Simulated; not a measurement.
input.yaml:

```yaml
crystal:
  lattice:
    - [0.0, 3.2268964439, 3.2268964439]
    - [3.2268964439, 0.0, 3.2268964439]
    - [3.2268964439, 3.2268964439, 0.0]
  atoms:
    - { symbol: Th, position: [0.5, 0.5, 0.5] }
    - { symbol: Sb, position: [0.0, 0.0, 0.0] }
basis:
  ecutwfc: 420
  ecutrho_ratio: 4
kpoints:
  mp_grid: { grid: [6, 6, 6] }
hamiltonian:
  xc: pbe
scf:
  occupations: { method: gaussian, width: 0.05 }
output:
  forces: true
  stress: true
  eigenvalues: true
```

Launched as:
```sh
dft run input.yaml --threads 4 --pin off --max-ram 8192MiB --backend cpu --events-out ev --progress --plain --runs-dir out
```

The start was a prototype's sites filled with these elements; the Crystallography Open Database holds the compound in this structure.

**Question.** What will the run give?

**Answer.** Pressure -2.8 GPa, gap on the mesh zero (metallic) (PBE, scalar-relativistic).

What the program printed, in part:

```
Pseudopotentials: kind: paw
Pseudopotential: Th, paw, valence charge 12, recommended cutoff 420 eV (normal), Th.paw
Pseudopotential: Sb, paw, valence charge 15, recommended cutoff 420 eV (normal), Sb.paw
Crystal: 2 atoms, lattice volume = 67.202 Å³
Basis set: ecut = 420 eV, 1363 PW (Γ), exchange–correlation on 64×64×64 points (8 copies of the dense FFT grid, shifted against one another)
Bands: 18, of which v1, the nominal top of the filled ones, is band 14 counted from 1 (13 counted from 0)
Symmetry: 48 space group operations
Space group: Fm-3m (ITA 225), of the structure as read, at distance tolerance 4.1e-5 Å
k-points: 16 of 216
Initial density: superposition of atomic densities (neutral atoms: chi_scale 0, normalization atom), corrected by the library's trained network
Initial wavefunctions: pseudopotential atomic-orbital guess
Functional: x = pbe(κ = 0.804, μ = 0.21951), c = pbe(β = 0.06672)
```

SCF trace (energy estimate counted from the last row):
```
iteration   ΔE (eV)  density residual (eV)
        1  -1.3e-03                8.33e-4
        2  -1.5e-05                2.96e-4
        3   4.9e-05                2.62e-5
        4  -2.0e-06                7.07e-6
        5  -1.0e-06                1.33e-6
        6     0.000                5.02e-8
```

```
SCF 1 converged in 6 iterations: F = -19719.952467 eV  dr2 = 5.02e-8
SCF converged after 6 iterations
Free energy (F): -19719.952467 eV
E sigma→0 (E₀):  -19719.952020 eV
Entropy (-TS):   -0.000894 eV (-0.447 meV/atom)
Fermi energy:    12.120996 eV
--- Per-component energies (eV) ---
  E_band       = -185.494613
  E_kinetic    = 430.313055
  E_local      = -2070.005148  (includes V_loc(G=0)·N_el)
  E_nonlocal   = 522.792809
  E_hartree    = 874.293261
  E_xc         = -525.957985
  E_vxc        = -272.167366  (∫ρ·V_xc dr)
  E_paw        = -16626.354822  (= ΣΔE_a)
  E_vpaw       = -545.023963  (= ΣTr[D̂ρ^β])
  E_aug_tail   = -0.000002  (compensation charges beyond the density's cutoff)
  E_ewald      = -2325.032740
  E_smearing   = -0.000894  (= −TS)
--- Forces (eV/Å), atoms counted from 1 ---
  atom   1  Th     0.00000000     0.00000000     0.00000000
  atom   2  Sb     0.00000000     0.00000000     0.00000000
--- Stress (GPa, compression-positive) ---
       -2.827103       0.000000       0.000000
        0.000000      -2.827103       0.000000
        0.000000       0.000000      -2.827103
  P = ⅓ Tr σ = -2.8271 GPa (-28.271 kbar)
```

It took of the order of 2.5 core-seconds on a shared host.

Total energies depend on the potentials used, so only differences within one code and one set of settings carry meaning.

No spin–orbit coupling, a notable omission for heavy elements. The cell is a metal with an odd number of electrons, and spin polarisation wasn't tried. The k-mesh is coarse, so small energy differences aren't converged.
